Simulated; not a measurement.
Computed with DFT PBE, scalar-relativistic, plane waves, PAW. All cells share a 420 eV cutoff and Γ-centred k meshes spaced at most about 0.3 Å⁻¹ (about 0.25 or finer for metals, 2π included). Spin is collinear in cells that carry moments; the others ran without spin or lost their moments.

Each guess is relaxed in cell and atoms at zero pressure, on a coarse mesh first where it starts far from rest and then on a converged one. The steps can't lower the symmetry of the start, but it can rise. Energies are static (0 K, no zero-point motion).

Two unrelaxed guesses for NbSi2N4:

A.

```yaml
crystal:
  lattice:
    - [5.27991, 0.00000, 0.00000]
    - [0.00000, 5.27991, 0.00000]
    - [0.00000, 0.00000, 3.11960]
  atoms:
    - { symbol: Nb, position: [0.00000, 0.00000, 0.00000] }
    - { symbol: Si, position: [0.00000, 0.50000, 0.50000] }
    - { symbol: Si, position: [0.50000, 0.00000, 0.50000] }
    - { symbol: N, position: [0.23500, 0.23500, 0.00000] }
    - { symbol: N, position: [0.76500, 0.23500, 0.00000] }
    - { symbol: N, position: [0.76500, 0.76500, 0.00000] }
    - { symbol: N, position: [0.23500, 0.76500, 0.00000] }
```

B.

```yaml
crystal:
  lattice:
    - [2.93947, 0.00000, 0.00000]
    - [0.00000, 2.93947, 0.00000]
    - [0.00000, 0.00000, 8.31407]
  atoms:
    - { symbol: Nb, position: [0.00000, 0.00000, 0.00000] }
    - { symbol: Si, position: [0.50000, 0.50000, 0.75000] }
    - { symbol: Si, position: [0.50000, 0.50000, 0.25000] }
    - { symbol: N, position: [0.00000, 0.00000, 0.75000] }
    - { symbol: N, position: [0.50000, 0.50000, 0.50000] }
    - { symbol: N, position: [0.00000, 0.00000, 0.25000] }
    - { symbol: N, position: [0.50000, 0.50000, 0.00000] }
```

Problem. Which guess leads to the lower structure, and by how much?

Solution. B ends lower, by 1.44 eV/atom. A: P4/mmm at 12.4 Å³/atom → P4/mmm at 10.9 Å³/atom; B: P4/mmm at 10.3 Å³/atom → P4/mmm at 10.3 Å³/atom. Counting N atoms around Nb and Si (those within 1.25 times the shortest such distance or 1.15 times the sum of covalent radii; a plus sign parts nearer from farther groups; the shortest distance is added where it is long for a bond), the end of A has Nb 4, Si 8 from 2.3 Å and the end of B has Nb 4+2, Si 1+4. End of A. Conventional cell: a = 5.151 Å, c = 2.879 Å. Around Nb lie 4 N at 2.00 Å, 2 Nb at 2.88 Å and 8 Si at 2.95 Å; around Si lie 8 N at 2.33 Å, 2 Si at 2.88 Å and 4 Nb at 2.95 Å; N has 1 Nb at 2.00 Å, 2 N at 2.32 Å and 4 Si at 2.33 Å. End of B. Conventional cell: a = 2.846 Å, c = 8.935 Å. Nb has 4 N at 2.01 Å, 2 N at 2.27 Å and 4 Nb at 2.85 Å; around Si lie 1 N at 1.64 Å and 4 N at 2.09 Å; around N on a site of symmetry 4mm lie 4 Si at 2.09 Å and 1 Nb at 2.27 Å; 2 more sites not described.

Ends held by symmetry can be saddle points. A magnetic state wasn't ruled out in cells without spin, among them P4/mmm at 10.9 Å³/atom. The magnetic state reached may not be the lowest. Some types were kept out of the candidates beforehand, so the set may lack a known form.
